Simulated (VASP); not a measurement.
# W4C3 in VASP: relaxation of the atoms with PBE

Aim: the relaxation of the atoms of W4C3 with PBE.

All numbers are computed with VASP 6.6.1; they aren't measurements. Logs are shortened: lines on timing, memory, paths and dates and some standing lists are left out, and cuts for length are marked.

## Step 1: Starting point

The cell holds a slab with vacuum, 7 atoms: a = 2.923 Å, b = 2.923 Å, c = 30.649 Å, α = 90.00°, β = 90.00°, γ = 120.00°.

The cell was built by a generator and needn't be a form met in nature.

## Step 2: Relaxation of the atoms, PBE

INCAR

```
SYSTEM = W4C3
ALGO     = Fast           ! electronic algorithm
DIPOL    = 0.5 0.5 0.500
EDIFF    = 1E-7           ! SCF threshold, eV
EDIFFG   = -0.02          ! ionic threshold
ENCUT    = 520            ! plane-wave cutoff, eV
GGA      = PE             ! functional
IBRION   = 2              ! ionic algorithm
IDIPOL   = 3            
ISIF     = 2              ! what is computed and relaxed
ISMEAR   = 1              ! smearing method
KPAR     = 2            
LASPH    = .True.         ! aspherical terms in the spheres
LCHARG   = .False.        ! write CHGCAR
LDIPOL   = .True.       
LREAL    = .False.        ! projectors in reciprocal space
LWAVE    = .False.        ! write WAVECAR
NELM     = 120            ! most SCF steps
NSW      = 90             ! ionic steps
PREC     = Accurate       ! precision mode
SIGMA    = 0.1            ! smearing width, eV
```

KPOINTS

```
k-points
0
Gamma
  13 13 1
  0 0 0
```

POSCAR

```
W4C3
1.0
    1.4613884900      2.5311991400      0.0000000000
   -2.9227769700      0.0000000000      0.0000000000
    0.0000000000      0.0000000000     30.6490871400
W C
4 3
Selective dynamics
Direct
    0.0000000000      0.0000000000      0.3604088700  F F F
    0.0000000000      0.0000000000      0.4534696200  T T T
    0.0000000000      0.0000000000      0.5465303800  T T T
    0.0000000000      0.0000000000      0.6395911300  T T T
    0.6666670000      0.3333330000      0.4069392500  T T T
    0.6666670000      0.3333330000      0.5000000000  T T T
    0.6666670000      0.3333330000      0.5930607500  T T T
```

Potentials or basis: VASP PAW PBE potentials, release 64 (W_sv, C).

On the command line:

```console
> cat potpaw_PBE.64/W_sv/POTCAR potpaw_PBE.64/C/POTCAR > POTCAR
> mpirun -np 2 vasp_std > vasp.out
```

OUTCAR:

```text
SYSTEM = W4C3
   EDIFF = 1E-7
   EDIFFG = -0.02
   ENCUT = 520
   GGA = PE
   IBRION = 2
   ISIF = 2
   ISMEAR = 1
   LASPH = .True.
   LREAL = .False.
   NELM = 120
   NSW = 90
   PREC = Accurate

 ion  position               nearest neighbor table
   1  0.000  0.000  0.360-   5 2.21   5 2.21   5 2.21   2 2.85
   2  0.000  0.000  0.453-   5 2.21   6 2.21   5 2.21   5 2.21   6 2.21   6 2.21   1 2.85   3 2.85

   3  0.000  0.000  0.547-   7 2.21   6 2.21   7 2.21   7 2.21   6 2.21   6 2.21   4 2.85   2 2.85

   4  0.000  0.000  0.640-   7 2.21   7 2.21   7 2.21   3 2.85
   5  0.667  0.333  0.407-   2 2.21   1 2.21   2 2.21   2 2.21   1 2.21   1 2.21
   6  0.667  0.333  0.500-   2 2.21   3 2.21   2 2.21   3 2.21   2 2.21   3 2.21
   7  0.667  0.333  0.593-   3 2.21   4 2.21   3 2.21   3 2.21   4 2.21   4 2.21

  LATTYP: Found a hexagonal cell.
 ALAT       =     2.9227770023
 C/A-ratio  =    10.4862899620

  Lattice vectors:

 A1 = (   1.4613884900,   2.5311991400,   0.0000000000)
 A2 = (  -2.9227769700,   0.0000000000,   0.0000000000)
 A3 = (   0.0000000000,   0.0000000000,  30.6490871400)

Analysis of symmetry for initial positions (statically):
=====================================================================
 Subroutine PRICEL returns:
 Original cell was already a primitive cell.

 Routine SETGRP: Setting up the symmetry group for a
 hexagonal supercell.

 Subroutine GETGRP returns: Found 12 space group operations
 (whereof 12 operations were pure point group operations)
 out of a pool of 24 trial point group operations.

The static configuration has the point symmetry D_3h.

Analysis of symmetry for dynamics (positions and initial velocities):
=====================================================================
 Subroutine PRICEL returns:
 Original cell was already a primitive cell.

 Routine SETGRP: Setting up the symmetry group for a
 hexagonal supercell.

 Subroutine GETGRP returns: Found 12 space group operations
 (whereof 12 operations were pure point group operations)
 out of a pool of 24 trial point group operations.

The dynamic configuration has the point symmetry D_3h.

Analysis of constrained symmetry for selective dynamics:
=====================================================================
 Subroutine PRICEL returns:
 Original cell was already a primitive cell.
[... 152 lines left out ...]
 NGX is ok and might be reduce to    24
   NGX = 11   NGY = 11   NGZ =113

--------------------------------------- Ionic step        1  -------------------------------------------

 number of electron      68.0000006 magnetization

 Free energy of the ion-electron system (eV)
  ---------------------------------------------------
  ext. energy  EPLUGINS =         0.00000000
  ---------------------------------------------------
  free energy    TOTEN  =       -77.15686467 eV

  energy without entropy =      -77.15820919  energy(sigma->0) =      -77.15731285

------------------------ aborting loop because EDIFF is reached ----------------------------------------

  FORCE on cell =-STRESS in cart. coord.  units (eV):
  Direction    XX          YY          ZZ          XY          YZ          ZX
  --------------------------------------------------------------------------------------
  -------------------------------------------------------------------------------------
  Total       -6.0406939     -6.0406940     -4.1550186     -0.0000000      0.0000000      0.0000000
  in kB      -42.6832888    -42.6832900    -29.3591868     -0.0000001      0.0000000      0.0000000
  external PRESSURE =     -38.2419218 kB  Pullay stress =       0.0000000 kB
[... 104 lines left out ...]
  FREE ENERGIE OF THE ION-ELECTRON SYSTEM (eV)
  ---------------------------------------------------
  free  energy   TOTEN  =       -77.2106525734 eV

  energy  without entropy=      -77.2119252771  energy(sigma->0) =      -77.21107681

 vacuum level on the upper side and lower side of the slab       (xc-potential included)         0.002        -0.015

[... ionic steps 4 to 10 ...]

--------------------------------------- Ionic step       11  -------------------------------------------

 number of electron      68.0000005 magnetization

------------------------ aborting loop because EDIFF is reached ----------------------------------------
[... 71 lines left out ...]
  FREE ENERGIE OF THE ION-ELECTRON SYSTEM (eV)
  ---------------------------------------------------
  free  energy   TOTEN  =       -77.2293070731 eV

  energy  without entropy=      -77.2302221139  energy(sigma->0) =      -77.22961209

 dipolmoment           0.000000      0.000000      0.000001 electrons x Angstroem

--------------------------------------- Ionic step       13  -------------------------------------------

 number of electron      68.0000005 magnetization

 dipolmoment           0.000000      0.000000     -0.000018 electrons x Angstroem

 Free energy of the ion-electron system (eV)
  ---------------------------------------------------
  ext. energy  EPLUGINS =         0.00000000
  ---------------------------------------------------
  free energy    TOTEN  =       -77.22942145 eV

  energy without entropy =      -77.23032087  energy(sigma->0) =      -77.22972126

 E-fermi :   0.8054     XC(G=0):  -5.4948

 val. band max:        0.7629963841   @ k =   0.1538   0.0000   0.0000
 cond. band min:       0.8698031086   @ k =   0.0769   0.0769   0.0000
 fundamental gap:      0.1068067245
 Fermi energy:         0.8053652564

 k-point     1 :       0.0000    0.0000    0.0000
  band No.  band energies     occupation
      1     -73.6075      2.00000
      2     -73.5888      2.00000
      3     -73.3795      2.00000
      4     -73.3776      2.00000
      5     -38.2549      2.00000
      6     -38.0251      2.00000
[... 892 lines left out ...]
     39       3.5133      0.00000
     40       4.3209      0.00000

------------------------ aborting loop because EDIFF is reached ----------------------------------------

 vacuum level on the upper side and lower side of the slab       (xc-potential included)        -0.115        -0.120

  FORCE on cell =-STRESS in cart. coord.  units (eV):
  Direction    XX          YY          ZZ          XY          YZ          ZX
  --------------------------------------------------------------------------------------
  -------------------------------------------------------------------------------------
  Total       -5.2217213     -5.2217215     -0.1074445     -0.0000000      0.0000000     -0.0000000
  in kB      -36.8964631    -36.8964641     -0.7591986     -0.0000001      0.0000000     -0.0000000
  external PRESSURE =     -24.8507086 kB  Pullay stress =       0.0000000 kB
[... 22 lines left out ...]
  FREE ENERGIE OF THE ION-ELECTRON SYSTEM (eV)
  ---------------------------------------------------
  free  energy   TOTEN  =       -77.2294214507 eV

  energy  without entropy=      -77.2303208673  energy(sigma->0) =      -77.22972126

 reached required accuracy - stopping structural energy minimisation

 vacuum level on the upper side and lower side of the slab         5.585         5.580
```

CONTCAR:

```text
W4C3
   1.00000000000000
     1.4613884900000000    2.5311991400000000    0.0000000000000000
    -2.9227769700000001    0.0000000000000000    0.0000000000000000
     0.0000000000000000    0.0000000000000000   30.6490871399999989
  W               C
     4     3
Selective dynamics
Direct
     0.0000000000000000    0.0000000000000000    0.3604088700000005   F   F   F
     0.0000000000000000    0.0000000000000000    0.4518738583280722   T   T   T
     0.0000000000000000    0.0000000000000000    0.5450245708877912   T   T   T
     0.0000000000000000    0.0000000000000000    0.6364479726918961   T   T   T
     0.6666669999999968    0.3333330000000032    0.4047687150130520   T   T   T
     0.6666669999999968    0.3333330000000032    0.4984572314973043   T   T   T
     0.6666669999999968    0.3333330000000032    0.5921289749946580   T   T   T

  0.00000000E+00  0.00000000E+00  0.00000000E+00
  0.00000000E+00  0.00000000E+00  0.00000000E+00
  0.00000000E+00  0.00000000E+00  0.00000000E+00
  0.00000000E+00  0.00000000E+00  0.00000000E+00
  0.00000000E+00  0.00000000E+00  0.00000000E+00
  0.00000000E+00  0.00000000E+00  0.00000000E+00
  0.00000000E+00  0.00000000E+00  0.00000000E+00
```

Run time: 13 min. Hardware: 2 MPI ranks of Intel Xeon 6975P-C (Granite Rapids), shared host; peak memory 0.48 GiB.

Results:

| Property | Result |
| --- | --- |
| Free energy | -77.2294 eV |
| Energy gained by relaxing | 10.4 meV/atom |
| Ionic steps | 13 |
| Band gap on the k mesh | none (metal or under the smearing width) |

The path:
| step | energy change (eV) | largest force (eV/Å) | pressure (GPa) |
| --- | --- | --- | --- |
| 1 | 0.0000 | 1.1334 | -3.82 |
| 2 | -0.0487 | 0.6341 | -3.03 |
| 3 | -0.0538 | 0.7440 | -3.25 |
| 4 | -0.0603 | 0.5118 | -3.22 |
| 5 | -0.0604 | 0.5285 | -3.22 |
| 6 | -0.0636 | 0.3467 | -3.21 |
| 7 | -0.0641 | 0.2427 | -3.20 |
| 8 | -0.0668 | 0.1969 | -3.09 |
| 9 | -0.0685 | 0.1945 | -2.91 |
| 10 | -0.0706 | 0.1131 | -2.79 |
| 11 | -0.0715 | 0.0970 | -2.64 |
| 12 | -0.0724 | 0.0379 | -2.53 |
| 13 | -0.0726 | 0.0189 | -2.49 |

Final structure:
```cif
data_structure
_symmetry_space_group_name_H-M 'P 1'
_symmetry_Int_Tables_number 1
_cell_length_a 2.9228
_cell_length_b 2.9228
_cell_length_c 30.6491
_cell_angle_alpha 90.000
_cell_angle_beta 90.000
_cell_angle_gamma 120.000
_cell_volume 226.75
loop_
_atom_site_label
_atom_site_type_symbol
_atom_site_fract_x
_atom_site_fract_y
_atom_site_fract_z
_atom_site_occupancy
W1 W 0.00000 0.00000 0.36041 1
W2 W 0.00000 0.00000 0.45187 1
W3 W 0.00000 0.00000 0.54502 1
W4 W 0.00000 0.00000 0.63645 1
C1 C 0.66667 0.33333 0.40477 1
C2 C 0.66667 0.33333 0.49846 1
C3 C 0.66667 0.33333 0.59213 1
```

Levels at points of the mesh, in eV from the Fermi level:
```tsv
k point	band 30	band 31	band 32	band 33	band 34	band 35	band 36	band 37	band 38	band 39
(0.00, 0.00, 0.00)	-1.10	-0.98	-0.71	-0.71	-0.31	-0.31	0.29	0.40	0.40	1.51
```
